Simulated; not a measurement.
All numbers below come from an electronic-structure code, DFT PBE, scalar-relativistic, plane waves, PAW. All cells share a 420 eV cutoff and Γ-centred k meshes spaced at most about 0.3 Å⁻¹ (2π included). No spin polarisation.

Each guess is relaxed in cell and atoms at zero pressure, on a coarse mesh first where it starts far from rest and then on a converged one. The steps can't lower the symmetry of the start, but it can rise. Energies are static (0 K, no zero-point motion).

Two unrelaxed guesses for LiBeF₃:

Guess 1.

```
Li Be F
1.0
     3.84683    0.00000    0.00000
     0.00000    3.84683    0.00000
     0.00000    0.00000    3.84683
Li Be F
1 1 3
Direct
  0.50000 0.50000 0.50000
  0.00000 0.00000 0.00000
  0.00000 0.50000 0.50000
  0.50000 0.00000 0.50000
  0.50000 0.50000 0.00000
```

Guess 2.

```
Li Be F
1.0
     3.51978    0.00000    0.00000
     0.00000    3.51978    0.00000
     0.00000    0.00000    3.51978
Li Be F
1 1 3
Direct
  0.50000 0.50000 0.50000
  0.00000 0.00000 0.00000
  0.50000 0.00000 0.00000
  0.00000 0.50000 0.00000
  0.00000 0.00000 0.50000
```

**Question.** Where do they end, and which end is lower?

**Answer.** Guess 2 ends lower, by 1.08 eV/atom. Guess 1: Pm-3m at 11.4 Å³/atom → Pm-3m (cubic perovskite type) at 8.9 Å³/atom; Guess 2: Pm-3m at 8.7 Å³/atom → Pm-3m (cubic perovskite type) at 8.6 Å³/atom. Counting F atoms around Be and Li (those within 1.25 times the shortest such distance or 1.15 times the sum of covalent radii; the shortest distance is added where it is long for a bond), the end of guess 1 has Li 6, Be 12 from 2.5 Å and the end of guess 2 has Li 12 from 2.5 Å, Be 6. End of guess 1. Conventional cell: a = 3.541 Å. Li is surrounded by 6 F at 1.77 Å; around Be lie 12 F at 2.50 Å (long contacts); F is surrounded by 2 Li at 1.77 Å, 4 Be at 2.50 Å and 8 F at 2.50 Å. End of guess 2. Conventional cell: a = 3.498 Å. Li has 12 F at 2.47 Å; Be has 6 F at 1.75 Å; around F lie 2 Be at 1.75 Å, 4 Li at 2.47 Å and 8 F at 2.47 Å.

Shaken at random and relaxed again, the end of guess 1 falls into a cell with space group Cm (No. 8), 1.33 eV/atom lower, so it is a saddle point or a shallow minimum. Shaken at random and relaxed again, the end of guess 2 falls into a cell with space group Amm2 (No. 38), 295 meV/atom lower and the lowest form computed, so it is a saddle point or a shallow minimum. Some candidate types were left out of the draw beforehand, so a known form may be missing.
